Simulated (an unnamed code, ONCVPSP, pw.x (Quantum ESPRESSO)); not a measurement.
**From atom to crystal: ONCV potential for tungsten**

* Element: tungsten
* Generator: ONCVPSP 4.0.1
* Type: optimised norm-conserving Vanderbilt (ONCV)
* Functional: PBEsol
* Relativity: scalar-relativistic
* Frozen core: [Kr] 4d10 4f14
* Valence charge: 14
* Reference configuration: 5s2 5p6 5d4 6s2
* Partial waves: 5s+6s: rc 1.35 bohr, ncon 3, nbas 7, qcut 7.3 1/bohr, 2 projectors; 5p: rc 1.60 bohr, ncon 4, nbas 7, qcut 10.6 1/bohr, 1 projector; 5d: rc 2.05 bohr, ncon 4, nbas 9, qcut 7.8 1/bohr, 2 projectors, debl 2.3 Ha
* Local potential: polynomial inside 1.35 bohr (lpopt 5, dvloc0 0 Ha)
* Core correction: Teter function, fcfact 4.75, rcfact 1.4

Crystal test: diamond W in pw.x 7.5, no spin, 8³ k-points, Fermi–Dirac smearing 0.01 Ry, cutoffs 95/380 Ry. The reference is all-electron LAPW (unnamed code) with the same functional, mesh and smearing; V0 and B0 come from Birch–Murnaghan fits to the pressures at five volumes. Errors are pseudo minus all-electron; Δ is the rms difference of the E(V) curves that follow from these fits, minima aligned, over ±6 % about the mean V0. Mesh and smearing are coarse, so the numbers serve the comparison and aren't converged zero-temperature values; the lattice is a test structure that the element need not adopt.

All-electron: a0 = 5.760 Å (V0 = 23.89 Å³/atom), B0 = 129.0 GPa.

Q: How far does the potential miss the all-electron equation of state?

A: mean pressure error (GPa): -2.07; a0 (Å): 5.729; a0 error (%): -0.55; B0 error (%): -0.4; Δ (meV/atom): 11.0. This is a poor potential for the solid.

| V (Å³/atom) | P all-electron (GPa) | P pseudo (GPa) |
| --- | --- | --- |
| 22.719 | 7.14 | 4.63 |
| 23.317 | 3.29 | 1.04 |
| 23.915 | -0.12 | -2.17 |
| 24.513 | -3.15 | -5.01 |
| 25.111 | -5.84 | -7.54 |

Q: At the middle volume, how do free energy and pressure move when the wave cutoff is lowered (ecutrho kept at four times it)?

A:

| cutoff (Ry) | shift of F (meV/atom) | shift of P (GPa) |
| --- | --- | --- |
| 43 | +2596.3 | -54.54 |
| 57 | +483.5 | -16.21 |
| 76 | +27.1 | -1.54 |

The run at the middle volume (29 k-points, 9 iterations) took about 33 s on one core of a shared host (Intel(R) Xeon(R) 6975P-C, 192 threads, 1512 GiB, load 103).
